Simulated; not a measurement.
All numbers below come from an electronic-structure code, DFT PBE, scalar-relativistic, plane waves, PAW. All cells share a 420 eV cutoff and Γ-centred k meshes spaced about 0.3 Å⁻¹ or finer (0.25 for metals, 2π included). No spin polarisation.

Temperature and zero-point effects are left out.

Compare these two cells of La₂NbO₅, each relaxed at this level.

A.

```cif
data_structure
_symmetry_space_group_name_H-M 'I4/m'
_symmetry_Int_Tables_number 87
_cell_length_a 9.0313
_cell_length_b 9.0313
_cell_length_c 6.1946
_cell_angle_alpha 90.000
_cell_angle_beta 90.000
_cell_angle_gamma 90.000
_cell_volume 505.26
loop_
_atom_site_label
_atom_site_type_symbol
_atom_site_symmetry_multiplicity
_atom_site_Wyckoff_symbol
_atom_site_fract_x
_atom_site_fract_y
_atom_site_fract_z
_atom_site_occupancy
La1 La 8 h 0.88855 0.32528 0.50000 1
Nb1 Nb 4 e 0.00000 0.00000 0.22565 1
O1 O 16 i 0.30936 0.59358 0.77270 1
O2 O 4 d 0.00000 0.50000 0.75000 1
```

B.

```cif
data_structure
_symmetry_space_group_name_H-M 'I-4m2'
_symmetry_Int_Tables_number 119
_cell_length_a 4.0124
_cell_length_b 4.0124
_cell_length_c 14.1627
_cell_angle_alpha 90.000
_cell_angle_beta 90.000
_cell_angle_gamma 90.000
_cell_volume 228.01
loop_
_atom_site_label
_atom_site_type_symbol
_atom_site_symmetry_multiplicity
_atom_site_Wyckoff_symbol
_atom_site_fract_x
_atom_site_fract_y
_atom_site_fract_z
_atom_site_occupancy
La1 La 4 e 0.00000 0.00000 0.34036 1
Nb1 Nb 2 a 0.00000 0.00000 0.00000 1
O1 O 4 f 0.00000 0.50000 0.49507 1
O2 O 4 e 0.00000 0.00000 0.13907 1
O3 O 2 d 0.50000 0.00000 0.25000 1
```

Question: Which would you expect to be lower, and how large is the difference?

Answer: A is lower, by 227 meV/atom. A has space group I4/m (No. 87), 15.8 Å³/atom and a gap of 1.67 eV on its mesh; B has space group I-4m2 (No. 119), 14.3 Å³/atom and no gap. Counting O atoms around La and Nb (those within 1.25 times the shortest such distance or 1.15 times the sum of covalent radii, 1.27 where that leaves under three; a plus sign parts nearer from farther groups), A has La 8, Nb 4 and B has La 2+9, Nb 6. The lower one is the more open, so pressure narrows the difference. In A, La is surrounded by 8 O at 2.43–2.62 Å and 2 Nb at 3.54 Å; Nb has 4 O at 1.94 Å, 1 Nb at 2.80 Å, 1 Nb at 3.40 Å and 4 La at 3.54 Å; O on a site of symmetry 1 has 1 Nb at 1.94 Å, 3 La at 2.57–2.62 Å and 5 O at 2.71–3.03 Å; 1 more site not described. In B, La has 2 O at 2.38 Å, 9 O at 2.85–3.08 Å and 4 Nb at 3.63 Å; Nb is surrounded by 6 O at 1.97–2.01 Å and 8 La at 3.63 Å; O on a site of symmetry 2mm is surrounded by 2 Nb at 2.01 Å, 8 O at 2.76–2.86 Å and 4 La at 2.97–3.08 Å; 2 more sites not described. Both come from trial cells of a structure search.

Kohn–Sham gaps at this level usually fall short of measured ones. In I-4m2 an odd number of electrons in the primitive cell allows no gap without spin; a larger cell or a magnetic state could open one. A magnetic state wasn't ruled out in cells without spin, among them I-4m2. Cells relaxed within their symmetry can be saddle points.

Run times: of two of the runs behind this (PBE cell relaxation; inputs of 8 to 16 atoms), the shorter needed 5.4 min of wall time and the longer 13 min, on one thread of AMD EPYC 7R43 (Zen 3). Launch command: `dft run input.yaml --threads 1 --pin off --max-ram 2560MiB --backend cpu --events-out ev --progress --plain --runs-dir out`. The hosts were shared, so the times are rough. The program was a development build.
